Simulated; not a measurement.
# SnI2: the cell at several levels of theory

An exercise on one series of results from a longer session: the logs are not shown, and one member is left open.

Program: an electronic-structure code. PAW datasets, plane waves, zero pressure. Simulation only: spin-unpolarised, and no claim that this is the phase found in nature.

## Starting point

This is the cell as the run starts from it, not yet at rest; its lengths are not the crystal's.

It is tetragonal, P4_2/mnm (No. 136); conventional cell a = 6.774 Å, c = 4.471 Å, 34.19 Å³ an atom. Near Sn stand 6 I at 2.91–2.92 Å; near I stand 3 Sn at 2.91–2.92 Å.

Structure file:

```cif
data_structure
_symmetry_space_group_name_H-M 'P4_2/mnm'
_symmetry_Int_Tables_number 136
_cell_length_a 6.7738
_cell_length_b 6.7738
_cell_length_c 4.4707
_cell_angle_alpha 90.000
_cell_angle_beta 90.000
_cell_angle_gamma 90.000
_cell_volume 205.13
loop_
_atom_site_label
_atom_site_type_symbol
_atom_site_symmetry_multiplicity
_atom_site_Wyckoff_symbol
_atom_site_fract_x
_atom_site_fract_y
_atom_site_fract_z
_atom_site_occupancy
Sn1 Sn 2 a 0.00000 0.00000 0.00000 1
I1 I 4 f 0.30500 0.30500 0.00000 1
```

The first run:

input.yaml

```yaml
crystal:
  lattice:
    - [6.7737527, 0.0, 0.0]
    - [0.0, 6.7737527, 0.0]
    - [0.0, 0.0, 4.470676782]
  atoms:
    - { symbol: Sn, position: [0.0, 0.0, 0.0] }
    - { symbol: Sn, position: [0.5, 0.5, 0.5] }
    - { symbol: I, position: [0.305, 0.305, 0.0] }
    - { symbol: I, position: [0.195, 0.805, 0.5] }
    - { symbol: I, position: [0.805, 0.195, 0.5] }
    - { symbol: I, position: [0.695, 0.695, 0.0] }
kpoints:
  mp_grid: { grid: [4, 4, 6] }
hamiltonian:
  xc: pbe
scf:
  occupations: { method: fermi_dirac, width: 0.02 }
relax:
  f_tol: 0.005
  cell: {}
```

Run with:

```sh
> dft run input.yaml --threads 2 --pin off --max-ram 29491MiB --backend cpu --events-out ev --progress --plain --runs-dir out
```

Steps of the session up to this table: PBE: cell and atoms; r2SCAN: cell and atoms; Relaxing with PBEsol; Relaxing with LDA.

One of the session's tables, all rows but one given; the rest of the session is left out.

```
 level  a (Å)  c (Å)  volume (Å³/atom)
   PBE      ?      ?                 ?
r2SCAN  7.568  4.645            44.344
PBEsol  7.493  4.548            42.556
   LDA  7.413  4.472            40.956
```

Estimate the missing values for PBE.

As computed: a (Å): 7.618; c (Å): 4.704; volume (Å³/atom): 45.500. In the column «a (Å)» it is the highest.

The first relaxation changed the volume by +33.1 % from the start. The volume runs from LDA (least) to PBE (most), a spread of 11.1 %, or 3.6 % in length if all axes shared it alike.

Wall times with 6 atoms in the input: PBEsol relaxation, 38 s; LDA relaxation, 38 s; r2SCAN relaxation, 48 s; PBE relaxation, 52 s. They ran on 2 threads of AMD EPYC 7R13 (Zen 3). This isn't a like-for-like benchmark. The hosts were shared with other jobs. The program was a development build.
